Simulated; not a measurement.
**Defect states of P vacancy (charge +3) in GaP**

Where do the states of P vacancy (charge +3) in GaP lie, and how far does G0W0 move them?

Main program and level: unnamed code; LDA, HSE06 and G0W0 in a supercell, plane waves, PAW.

## (1) Set-up

The cell holds 31 atoms: 16 Ga and 15 P. Cell: a = 9.441 Å, b = 9.441 Å, c = 9.441 Å, α = 109.5°, β = 109.5°, γ = 109.5°. It derives from GaP. Nearest the centre at fractional (0.000, 0.250, 0.000): Ga5 at 2.88 Å, Ga2 at 2.88 Å, Ga16 at 2.88 Å, Ga1 at 2.88 Å, P25 at 3.89 Å, P27 at 3.89 Å, P30 at 3.89 Å, P20 at 3.89 Å. The cell carries charge +3.

The structure was relaxed with LDA (ions only). The runs that relaxed it are not among those shown.

## (2) The perfect supercell: LDA

This step: DFT, LDA, plane waves, PAW; PAW set soft_1.

The input, input.yaml:

```yaml
crystal:
  lattice:
    - [-5.4505, 5.4505, -5.4505]
    - [5.4505, 5.4505, 5.4505]
    - [5.4505, -5.4505, -5.4505]
  atoms:
    - { symbol: Ga, position: [0.0, 0.0, 0.0] }
    - { symbol: Ga, position: [0.25, 0.5, 0.25] }
    - { symbol: Ga, position: [0.5, 0.0, 0.5] }
    - { symbol: Ga, position: [0.75, 0.5, 0.75] }
    - { symbol: Ga, position: [0.75, 0.25, 0.0] }
    - { symbol: Ga, position: [0.0, 0.75, 0.25] }
    - { symbol: Ga, position: [0.25, 0.25, 0.5] }
    - { symbol: Ga, position: [0.5, 0.75, 0.75] }
    - { symbol: Ga, position: [0.5, 0.5, 0.0] }
    - { symbol: Ga, position: [0.75, 0.0, 0.25] }
    - { symbol: Ga, position: [0.0, 0.5, 0.5] }
    - { symbol: Ga, position: [0.25, 0.0, 0.75] }
    - { symbol: Ga, position: [0.25, 0.75, 0.0] }
    - { symbol: Ga, position: [0.5, 0.25, 0.25] }
    - { symbol: Ga, position: [0.75, 0.75, 0.5] }
    - { symbol: Ga, position: [0.0, 0.25, 0.75] }
    - { symbol: P, position: [0.0, 0.25, 0.0] }
    - { symbol: P, position: [0.25, 0.75, 0.25] }
    - { symbol: P, position: [0.5, 0.25, 0.5] }
    - { symbol: P, position: [0.75, 0.75, 0.75] }
    - { symbol: P, position: [0.75, 0.5, 0.0] }
    - { symbol: P, position: [0.0, 0.0, 0.25] }
    - { symbol: P, position: [0.25, 0.5, 0.5] }
    - { symbol: P, position: [0.5, 0.0, 0.75] }
    - { symbol: P, position: [0.5, 0.75, 0.0] }
    - { symbol: P, position: [0.75, 0.25, 0.25] }
    - { symbol: P, position: [0.0, 0.75, 0.5] }
    - { symbol: P, position: [0.25, 0.25, 0.75] }
    - { symbol: P, position: [0.25, 0.0, 0.0] }
    - { symbol: P, position: [0.5, 0.5, 0.25] }
    - { symbol: P, position: [0.75, 0.0, 0.5] }
    - { symbol: P, position: [0.0, 0.5, 0.75] }
kpoints:
  mp_grid: { grid: [2, 2, 2] }
hamiltonian:
  xc: lda
  pseudopotentials: { kind: paw, paw: { folder: soft_1 }, xc_functional: pbe }
scf:
  occupations: { method: fixed }
  n_extra_bands: 11
output:
  eigenvalues: true
```

The run is started by

```console
dft run input.yaml --threads 8 --pin off --max-ram 17510MiB --backend cpu --events-out ev --progress --plain --runs-dir out
```

Numbers of over 12 decimals in the logs are rounded to 6 here.

The log of the run:

```text
scf.n_extra_bands = 11 over 144 filled bands (N_el = 288.0): the run solves 155 bands
Engine: dft, aarch64-unknown-linux-gnu
Pseudopotentials: kind: paw
Pseudopotential: Ga, paw, valence charge 13, recommended cutoff 420 eV (normal), soft_1/Ga.paw
Pseudopotential: P, paw, valence charge 5, recommended cutoff 420 eV (normal), soft_1/P.paw
Functional definition: SPW92
  exchange = slater_x
  correlation = pw_c
[...]
E_core_change = 29.533327  (= ΣΔE_core)
  E_smearing   = -0.000000  (= −TS)
  E_closure    = 0.000000  (closes the sum)
  Σ components = -70940.104983   (vs F -70940.104983, Δ=0.00e0)
--- Band table (eV) ---
  k-point 0: bands = [... 140 lower, 5.6111, 6.8277, 6.8277, 6.8277, 8.3241, 8.3241, 8.3241, 8.4357, ... 7 higher]
  k-point 1: bands = [... 140 lower, 5.4516, 5.4516, 6.5546, 6.5546, 8.8683, 8.8683, 9.4188, 9.4188, ... 7 higher]
  k-point 2: bands = [... 140 lower, 5.6976, 5.6976, 5.6976, 5.6976, 8.3278, 8.3278, 8.3278, 8.3278, ... 7 higher]
[key lines of the parts left out:]
SCF converged after 9 iterations
Free energy (F): -70940.104983 eV
Fermi energy:    6.827731 eV
```

Elapsed: 3.1 s, on 8 threads of Arm Neoverse V2, shared host; peak memory 1.7 GiB.

Numbers from this step:

| Item | Value |
| --- | --- |
| gap | 1.496 eV |
| valence top at | k = Γ |
| conduction bottom at | k = Γ |
| least direct gap | 1.496 eV |

In a supercell the zone is folded, so edges from different points of the primitive zone can meet at one k.

## (3) The perfect supercell: G0W0

Now the one-shot GW correction: screening in the RPA, then the self-energy of the levels asked for. This step takes PAW set soft_1 files.

This step: G0W0 on LDA, plane waves, PAW; PAW set soft_1.

Changes to input.yaml since step 2:

```diff
@@ -45,4 +45,6 @@
   occupations: { method: fixed }
-  n_extra_bands: 11
-output:
-  eigenvalues: true
+gw:
+  n_empty_bands: 683
+  ecut_chi: 85.0
+  qp_bands: [v5, c5]
+  screening: { model: contour_deformation }
```

The log of the run:

```text
[...]
Crystal: 32 atoms, lattice volume = 647.693 Å³
Basis set: ecut = 420 eV, 12623 PW (Γ)
Bands: 176, of which v1, the nominal top of the filled ones, is band 144 counted from 1 (143 counted from 0)
Symmetry: 384 space group operations
[...]
k-points: 3 of 8
[...]
0   147      8.3241    -6.9468    -3.6408   -10.9981  0.7871     8.7371     8.7346  root
[...]
2   146      8.3278    -9.4661    -3.6825   -13.9190  0.7777     9.1079     9.0981  root
     2   147      8.3278    -9.4661    -3.6825   -13.9190  0.7777     9.1079     9.0981  root
     2   148      8.3278    -9.4661    -3.6825   -13.9190  0.7777     9.1079     9.0981  root
     2   149      8.8684    -7.6153    -3.7353   -11.9576  0.7802     9.4814     9.4754  root
[key lines of the parts left out:]
SCF converged after 9 iterations
Free energy (F): -70940.104983 eV
Fermi energy:    6.827730 eV
```

Wall time 5.6 min (8 threads); peak memory 7.9 GiB; 43 min of CPU time.

This step gave:

| Property | Result |
| --- | --- |
| bands summed | 827 |
| RPA ε∞ on this mesh (eigenvalues) | 12.49, 12.49, 12.49 |
| plane waves in the screening matrix | 1157 |
| G0W0 gap on the mesh | 1.978 eV |
| k of the valence top | 0, 0, 0 |
| k of the conduction bottom | 0, 0, 0 |
| starting gap on the mesh | 1.496 eV |
| least direct G0W0 gap on the computed points | 1.978 eV |

The gap on the mesh goes from 1.50 eV to 1.98 eV, a correction of +0.48 eV. Between the two edge states, bare exchange in place of the xc potential would open the gap by 5.58 eV, and correlation takes back 5.09 eV.

## (4) The perfect supercell: HSE06

The screened hybrid is the usual rung above semilocal functionals: a quarter of exact exchange, cut off beyond a few ångström.

This step: DFT, HSE06, plane waves, PAW; PAW set soft_1.

Changes to input.yaml since step 3:

```diff
@@ -41,10 +41,8 @@
 hamiltonian:
-  xc: lda
-  pseudopotentials: { kind: paw, paw: { folder: soft_1 }, xc_functional: pbe }
+  xc: hse06
+  pseudopotentials: { kind: paw, paw: { folder: soft_1 } }
 scf:
   occupations: { method: fixed }
-gw:
-  n_empty_bands: 683
-  ecut_chi: 85.0
-  qp_bands: [v5, c5]
-  screening: { model: contour_deformation }
+  n_extra_bands: 7
+output:
+  eigenvalues: true
```

The log of the run:

```text
[...]
davidson cushion auto → on  (no smearing: the cushion is to keep the highest requested band from converging to the state above it; pin scf.eigensolver.cushion to override)
Crystal: 32 atoms, lattice volume = 647.693 Å³
Basis set: ecut = 420 eV, 12623 PW (Γ)
Bands: 151, of which v1, the nominal top of the filled ones, is band 144 counted from 1 (143 counted from 0)
Symmetry: 384 space group operations
[...]
k-points: 3 of 8
[...]
Free energy (F): -72649.805275 eV
Frozen-core exchange: fock
[...]
Internal energy: -72649.805275 eV  (E = F + TS)
E sigma→0 (E₀):  -72649.805275 eV
Fermi energy:    6.633355 eV
[...]
--- Band table (eV) ---
  k-point 0: bands = [... 140 lower, 5.3359, 6.6334, 6.6334, 6.6334, 8.9228, 8.9228, 8.9228, 9.1981, ... 3 higher]
  k-point 1: bands = [... 140 lower, 5.2110, 5.2110, 6.3447, 6.3447, 9.5480, 9.5480, 10.2052, 10.2052, ... 3 higher]
  k-point 2: bands = [... 140 lower, 5.4221, 5.4221, 5.4221, 5.4221, 9.1409, 9.1409, 9.1409, 9.1409, ... 3 higher]
```

Wall time 84 s (8 threads); peak memory 6.8 GiB.

Numbers from this step:

| Property | Result |
| --- | --- |
| gap | 2.289 eV |
| valence top at | k = Γ |
| conduction bottom at | k = Γ |
| least direct gap | 2.289 eV |

The gap stands +0.79 eV against LDA.

## (5) Is the closed shell lowest? The triplet at this geometry

This step: DFT, LDA, plane waves, PAW; PAW set soft_1.

The input, input.yaml:

```yaml
crystal:
  lattice:
    - [-5.4505, 5.4505, -5.4505]
    - [5.4505, 5.4505, 5.4505]
    - [5.4505, -5.4505, -5.4505]
  atoms:
    - { symbol: Ga, position: [0.0, -0.055032048, 0.0] }
    - { symbol: Ga, position: [0.305032048, 0.555032048, 0.305032048] }
    - { symbol: Ga, position: [0.5009227941, 0.0048092526, 0.5009227941] }
    - { symbol: Ga, position: [0.7461135414, 0.4951907474, 0.7461135414] }
    - { symbol: Ga, position: [0.694967952, 0.25, 0.0] }
    - { symbol: Ga, position: [0.0, 0.7490772059, 0.2538864586] }
    - { symbol: Ga, position: [0.2538864586, 0.25, 0.4990772059] }
    - { symbol: Ga, position: [0.5009227941, 0.7509227941, 0.7548092526] }
    - { symbol: Ga, position: [0.4990772059, 0.5038864586, 0.0] }
    - { symbol: Ga, position: [0.7461135414, -0.0038864586, 0.2451907474] }
    - { symbol: Ga, position: [0.0, 0.5038864586, 0.4990772059] }
    - { symbol: Ga, position: [0.2451907474, -0.0038864586, 0.7461135414] }
    - { symbol: Ga, position: [0.2538864586, 0.7490772059, 0.0] }
    - { symbol: Ga, position: [0.4990772059, 0.25, 0.2538864586] }
    - { symbol: Ga, position: [0.7548092526, 0.7509227941, 0.5009227941] }
    - { symbol: Ga, position: [0.0, 0.25, 0.694967952] }
    - { symbol: P, position: [0.2491874413, 0.7545955717, 0.2491874413] }
    - { symbol: P, position: [0.5, 0.25, 0.5] }
    - { symbol: P, position: [0.7445918696, 0.7454044283, 0.7445918696] }
    - { symbol: P, position: [0.7508125587, 0.5054081304, 0.0] }
    - { symbol: P, position: [0.0, 0.0008125587, 0.2554081304] }
    - { symbol: P, position: [0.2491874413, 0.4991874413, 0.5045955717] }
    - { symbol: P, position: [0.4954044283, -0.0054081304, 0.7445918696] }
    - { symbol: P, position: [0.5, 0.75, 0.0] }
    - { symbol: P, position: [0.7508125587, 0.25, 0.2554081304] }
    - { symbol: P, position: [0.0, 0.75, 0.5] }
    - { symbol: P, position: [0.2554081304, 0.25, 0.7508125587] }
    - { symbol: P, position: [0.2554081304, 0.0008125587, 0.0] }
    - { symbol: P, position: [0.5045955717, 0.4991874413, 0.2491874413] }
    - { symbol: P, position: [0.7445918696, -0.0054081304, 0.4954044283] }
    - { symbol: P, position: [0.0, 0.5054081304, 0.7508125587] }
total_charge: 3
kpoints:
  mp_grid: { grid: [2, 2, 2] }
hamiltonian:
  xc: lda
  pseudopotentials: { kind: paw, paw: { folder: soft_1 }, xc_functional: pbe }
scf:
  occupations: { method: fermi_dirac, width: 0.01 }
  n_extra_bands: 14
output:
  eigenvalues: true
magnetization:
  spin_polarized: true
  initial_magnetization: 2.0
  spin_locking: { lock_magnetization: hard }
```

The log of the run:

```text
Warning: the band count 155 (scf.n_extra_bands) hosts the net moment |M| = 2.0000 μB (N_el = 280) but caps the reachable moment at 2·n_bands − N_el = 30.0000 μB, below the 172 bands that the automatic rule leaves for it — a moment growing past the seed, or the majority channel's smearing tail, pins there with fewer empty majority states than that count leaves; raise or omit scf.n_extra_bands unless the cap is intended
[...]
k-point 0 ↑: bands = [... 136 lower, 5.3907, 6.0495, 6.0495, 6.0495, 6.7375, 7.5933, 8.1716, 8.1716, ... 11 higher]
  k-point 1 ↑: bands = [... 136 lower, 4.9268, 5.1127, 5.5191, 6.0552, 7.5280, 8.0530, 8.1295, 8.3651, ... 11 higher]
  k-point 2 ↑: bands = [... 136 lower, 4.9766, 5.4191, 5.4191, 5.4191, 6.9577, 7.8634, 7.8634, 7.8634, ... 11 higher]
  k-point 2 ↓: bands = [... 136 lower, 5.0314, 5.4742, 5.4742, 5.4742, 7.1336, 7.9113, 7.9113, 7.9113, ... 11 higher]
[key lines of the parts left out:]
SCF converged after 11 iterations
Magnetization: 2.0000 μB (141.0000 up, 139.0000 down)
Free energy (F): -70230.301125 eV
Fermi energy:    6.812645 (↑ 7.569993, ↓ 6.097304) eV
```

Wall time 7.5 s (8 threads); peak memory 2.6 GiB.

## (6) The defect cell: LDA

Changes to input.yaml since step 5:

```diff
@@ -44,9 +44,17 @@
 scf:
-  occupations: { method: fermi_dirac, width: 0.01 }
-  n_extra_bands: 14
+  occupations: { method: fixed }
+  n_extra_bands: 11
 output:
   eigenvalues: true
-magnetization:
-  spin_polarized: true
-  initial_magnetization: 2.0
-  spin_locking: { lock_magnetization: hard }
+  band_densities:
+    - { bands: [v5, v5] }
+    - { bands: [v4, v4] }
+    - { bands: [v3, v3] }
+    - { bands: [v2, v2] }
+    - { bands: [v1, v1] }
+    - { bands: [c1, c1] }
+    - { bands: [c2, c2] }
+    - { bands: [c3, c3] }
+    - { bands: [c4, c4] }
+    - { bands: [c5, c5] }
+  volumetric_format: npy
```

The log of the run:

```text
[...]
Crystal: 31 atoms, lattice volume = 647.693 Å³
Basis set: ecut = 420 eV, 12623 PW (Γ)
Bands: 151, of which v1, the nominal top of the filled ones, is band 140 counted from 1 (139 counted from 0)
Symmetry: 24 space group operations
[...]
k-points: 3 of 8
[...]
SCF iter   1: F=—  HF=-70239.742329 eV  |F-HF|=—  |Δ(HF+E_count)|=         —  Δρ=6.70e-2  dr2=2.09e1  ethr=3.10e-3  ⟨swp⟩=6.0  Hψ=1589  notcnv=0  defer=21
[...]
SCF iter  11: F=-70231.506605 eV  HF=-70231.506605 eV  |F-HF|=6.18e-9  |Δ(HF+E_count)|=   4.42e-7  Δρ=2.15e-6  dr2=4.30e-8  ethr=3.57e-11  ⟨swp⟩=14.0  Hψ=2118  notcnv=0
SCF 1 converged in 11 iterations: F = -70231.506605 eV  dr2 = 4.30e-8
[...]
SCF converged after 11 iterations
Free energy (F): -70231.506605 eV
[...]
Internal energy: -70231.506605 eV  (E = F + TS)
E sigma→0 (E₀):  -70231.506605 eV
Fermi energy:    6.179771 eV
[...]
--- Band table (eV) ---
  k-point 0: bands = [... 136 lower, 5.4709, 6.1669, 6.1669, 6.1669, 6.7485, 7.6455, 8.2364, 8.2364, ... 7 higher]
  k-point 1: bands = [... 136 lower, 5.0311, 5.1926, 5.6059, 6.1798, 7.5344, 8.0558, 8.1727, 8.4020, ... 7 higher]
  k-point 2: bands = [... 136 lower, 5.1075, 5.5089, 5.5089, 5.5089, 6.9685, 7.9473, 7.9473, 7.9473, ... 7 higher]
--- Band densities, each state counted as filled ---
  window                                       electrons  max residual (eV)  cut levels
  bands: [v5, v5]                               2.000000             1.3e-5           2
  bands: [v4, v4]                               2.000000             1.3e-5           2
  bands: [v3, v3]                               2.000000             2.0e-5           2
  bands: [v2, v2]                               2.000000             2.0e-5           2
  bands: [v1, v1]                               2.000000             2.0e-5           2
  bands: [c1, c1]                               2.000000             7.2e-7           0
  bands: [c2, c2]                               2.000000             1.3e-6           1
  bands: [c3, c3]                               2.000000             1.3e-6           2
  bands: [c4, c4]                               2.000000             1.3e-6           2
  bands: [c5, c5]                               2.000000             1.2e-6           1
```

Run time: 15 s. Hardware: 8 threads; peak memory 2.1 GiB.

Reading the cycles: dr2 is the Hartree energy of the density residual (eV), the measure of convergence; HF is the Harris–Foulkes estimate of the energy, which meets the free energy F at convergence.

Numbers from this step:

```yaml
highest_filled_to_lowest_empty_level: 0.5687 eV
highest_filled_level_at: k = (0.000, 0.000, -0.500)
lowest_empty_level_at: k = Γ
least_direct_gap: 0.5816 eV
```

Levels on the run's own zero; densities are means over the k mesh. Frontier bands, by row:

```csv
band,lowest (eV),highest (eV),share of its density within 3 A of the centre,share of the cell's volume,participation ratio
v5,5.026,5.471,0.0336,0.1746,0.3005
v4,5.031,5.471,0.0525,0.1746,0.4187
v3,5.193,6.167,0.131,0.1746,0.4114
v2,5.509,6.167,0.1255,0.1746,0.4347
v1,5.509,6.18,0.0545,0.1746,0.3568
c1,6.748,7.534,0.3957,0.1746,0.3231
c2,7.646,8.056,0.3284,0.1746,0.3841
c3,7.947,8.236,0.1456,0.1746,0.5612
c4,7.947,8.402,0.2135,0.1746,0.5528
c5,8.236,8.593,0.2097,0.1746,0.6017
```

Band density in the ac plane at fractional y = 0.250, through the centre, with atoms of Ga and P within 0.45 Å of it.

Ten steps, logarithmic in the rise over the least value, from '0' (0.00 × 1e-2 Å⁻³) to '9' (3.99 × 1e-2 Å⁻³), each cell a mean:
```
00000000000000000341000000
00000111111000001221100000
00011223221000012221100000
00123444321000112211000000
01234553221000111100000000
01245532332100001000001110
43234325542101122210011113
42122245543223455421012224
00012344444456777531112211
00012333456678998631111110
00124423567888998530011000
00245687679975887420000000
01345575689987875310000000
01355323689999875311100000
01344323578998764332211110
01233212456777654444322210
00122101234556444554233210
00111000112268434552344210
00000000122367434423554210
00000001234555432224543100
00000001234554321134432100
00000001233332110123221000
00000000111110000122110000
00000000000000000352000000
```
Columns run along a (9.4 Å), rows up along c (9.4 Å). Atoms in or near the plane, at fractional coordinates: Ga at (0.69, 0.00), Ga at (0.25, 0.50), Ga at (0.50, 0.25), Ga at (0.00, 0.69), P at (0.50, 0.50), P at (0.75, 0.26), P at (0.26, 0.75).

Band density in the ac plane at fractional y = 0.250, through the centre, with atoms of Ga and P within 0.45 Å of it.

Ten steps, logarithmic in the rise over the least value, from '_' (0.00 × 1e-2 Å⁻³) to '@' (1.85 × 1e-2 Å⁻³), each cell a mean:
```
__________________........______::****--::..________
______....::::--------::::..__..--====--::..________
____..::--==++******++==::..__..--------..__________
....--==++##%%%%%%##**==::....::------::..________..
::--==++##%%%%%%%%##++==::....::----::..______....::
----++**####++++##**++--....::::--::..____....::::::
##++==****####%%%%##++--....::----::......::------++
##====++##%%@@@@%%##++--::----====--::::::----====**
..::--++##@@@@@@%%**++====++++**++==----------------
__..--++##%%%%####********######**++----::::::::....
__..--++********++****######%%##**==--::::....______
__..--==++++@@%%++**##%%**==**##++--::............__
....::--==++%%##**##%%%%##**##**++--::....::::::::..
....::--==++********##%%%%%%##**++==------======::..
__..::--++****++++++**##%%##****++++++++++****++--..
____..--========--==++**##******##############++--..
____..::----::::::==++**++++++##%%@@@@####%%%%**--__
____........__..--++****%%@@####@@@@@@++**%%##++--__
______________..--++****####**%%@@@@%%**%%%%##==::__
____________..::--++++====++**##%%%%########++--..__
____________..::----==--====++************++==::..__
______________....::::::::------======++++==::..____
____________________............::--++==--::..______
______________________....______..++##==::::..______
```
Columns run along a (9.4 Å), rows up along c (9.4 Å). Atoms in or near the plane, at fractional coordinates: Ga at (0.69, 0.00), Ga at (0.25, 0.50), Ga at (0.50, 0.25), Ga at (0.00, 0.69), P at (0.50, 0.50), P at (0.75, 0.26), P at (0.26, 0.75).

The triplet lies +1.21 eV from this closed shell.

[end of part 1 of 2]

[Paths, hosts, dates, memory and timing lines, banners, echoed tables and standing remarks are left out of the program output.]

[Logs are printed without paths, hosts, clocks, repeated set-up lines and the standing remarks that a program may print on its own settings, such as how far it seeks lower states.]

[Runs of the session that timed out or met a known fault of the program may be left out.]

[Cells called generated may have been cut or substituted from an entry of the Crystallography Open Database or the Materials Project.]

[Hosts, paths, dates, database ids (printed as entryN), source tags and the programs' standing remarks are cut or masked in the printed files.]
